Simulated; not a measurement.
Below is a relaxed structure of Li3Ge4N. The cell was found from a structure generator's guess, not taken from experiment.

Method: DFT PBE, scalar-relativistic, plane waves, PAW. Cutoff 420 eV, Γ-centred mesh, Gaussian smearing, no spin polarisation.

```
Li Ge N
1.0
     6.67157    0.00000    0.00000
     0.00000    3.12100    0.00000
    -0.64428    0.00000    6.89759
Li Ge N
3 4 1
Direct
  0.81049 0.50000 0.76133
  0.43901 0.00000 0.68769
  0.06593 0.00000 0.15439
  0.30552 0.50000 0.37465
  0.37467 0.50000 0.00834
  0.75046 0.00000 0.44333
  0.68097 0.00000 0.06156
  0.57297 0.50000 0.50872
```

Energies over the elements count from the elements' standard structures at the same level (N₂ as a molecule), with no fitted energy shifts.

Q: Find its symmetry and describe it.

A: Pm (No. 6). Conventional cell: a = 6.672 Å, b = 3.121 Å, c = 6.928 Å, β = 95.3°. Li on its first site is surrounded by 1 N at 2.25 Å and 4 Ge at 2.70–2.80 Å; Li on its second site is surrounded by 2 N at 2.23 Å, 6 Ge at 2.75–2.92 Å and 2 Li at 2.93 Å; Ge on its first site is surrounded by 1 N at 1.93 Å, 4 Li at 2.62–2.75 Å and 1 Ge at 2.62 Å; around N lie 3 Ge at 1.93–2.04 Å and 3 Li at 2.23–2.25 Å; 4 more sites not described.

Q: How far does it lie from the elements in energy?

A: −0.09 eV/atom.

Q: Is it a metal?

A: Yes, bands cross the Fermi level on the 6×10×6 mesh.

Q: From what recipe could a structure generator have reached it?

A: One such recipe: species swapped into a database cell of Ti3B4Mo (Pm, No. 6). Other recipes can lead to the same cell.

The last run used a 6×10×6 mesh (in the run's order of axes) for its 8-atom cell and Gaussian smearing of 0.10 eV. Symmetry constrained the relaxation, so the result can be a saddle point. Another cell of the same search, in P3m1, lies 121 meV/atom lower, so this cell isn't the stable form at this level.

Timing: 4 of the runs behind this (inputs of 8 atoms; 1 unconverged or failed) lasted 2.9 to 12 min of wall time each, on one thread of Intel Xeon at 2.7 GHz. Launch command: `dft run input.yaml --threads 1 --pin off --max-ram 2560MiB --backend cpu --events-out ev --progress --plain --runs-dir out`. The hosts were shared, so the times are rough. The program was a development build.
